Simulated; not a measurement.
LiBH4 (R3m) at 2 levels of theory

One geometry, relaxed with PBE; plane waves with PAW potentials, scalar-relativistic. No spin polarisation. Gaps are the least over mesh and band path; pressure is positive in compression.

Space group R3m:H (No. 160). a = 4.186 Å, b = 4.186 Å, c = 10.944 Å, α = 90.00°, β = 90.00°, γ = 120.00°
```tsv
atom	site	symmetry	x	y	z
Li	3a	3m	0.6667	0.3333	0.2651
B	3a	3m	0.3333	0.6667	0.1832
H	9b	.m	0.4891	0.9781	0.1410
H	3a	3m	0.3333	0.6667	0.2954
```

| level | cutoff (eV) | k mesh | gap (eV) | pressure (GPa) |
| --- | --- | --- | --- | --- |
| PBE | 420 | 6×6×6 | 6.24 | 0.0 |

Q: What comes out on the same cell with r2SCAN?

A:
```
 level  cutoff (eV)  k mesh  gap (eV)  pressure (GPa)
r2SCAN          500   6×6×6      6.69            -0.9
```

The cell holds layers, chains or molecules and no dispersion correction was added, so their binding is poorly described.

The structure comes from a generated guess; another structure or a mixture of phases may lie lower.

Wall time of the runs with 6 atoms in the input, where recorded: PBE cell relaxation, 1.4 s; PBE single point, 15 s; r2SCAN single point, 19 s. They ran on 4 threads of Arm Neoverse V2. Each time covers all that its run computed. The hosts were shared with other jobs. The program was a development build.
